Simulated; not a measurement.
**LiBr: a single-point run**

Aim: a sound single-point run of LiBr. The structure is shown as the input types it.

Program: an electronic-structure code. Level of theory: density functional or hybrid calculation with the settings of its input, plane waves (as first typed). These are calculated values, not measurements.

3 further runs of the same task are left out: 1 for a known fault of the program, 2 that didn't finish.

## 1. Starting point

The structure is cubic, space group Fm-3m (No. 225). Conventional cell: a = 5.479 Å, b = 5.479 Å, c = 5.479 Å, α = 90.00°, β = 90.00°, γ = 90.00°. Li (site symmetry m-3m) is surrounded by 6 Br at 2.74 Å. Br (site symmetry m-3m) has 6 Li at 2.74 Å as nearest neighbours.

Structure file:

```
Li Br
1.0
     0.00000    2.73957    2.73957
     2.73957    0.00000    2.73957
     2.73957    2.73957    0.00000
Li Br
1 1
Direct
  0.00000 0.00000 0.00000
  0.50000 0.50000 0.50000
```

## 2. The calculation

input.yaml

```yaml
crystal:
  lattice:
    - [0.0, 2.7395650436, 2.7395650436]
    - [2.7395650436, 0.0, 2.7395650436]
    - [2.7395650436, 2.7395650436, 0.0]
  atoms:
    - { symbol: Li, position: [0.0, 0.0, 0.0] }
    - { symbol: Br, position: [0.5, 0.5, 0.5] }
kpoints:
  mp_grid: { grid: [6, 6, 6] }
hamiltonian:
  xc: pbe
scf:
  occupations: { method: fixed }
  n_extra_bands: 4
  max_iter: 5
output:
  forces: true
  stress: true
  eigenvalues: true
```

Run with:

```bash
> dft run input.yaml --threads 4 --pin off --max-ram 3686MiB --backend cpu --events-out ev --progress --plain --runs-dir out
```

What happens when this is run?

This run ends as converged. Convergence says nothing about whether the input makes sense.

In the input, scf.max_iter is 5. What could go wrong: too low a cap on iterations. It still converged here, which does not make the setting sound.

Run again and compare: delete scf.max_iter (the default then holds).

Timing: two timed runs behind this (inputs of 2 atoms) needed 0.77 s of wall time each, on 4 threads (processor not recorded). For example: PBE single point, 0.77 s. The program was a development build.
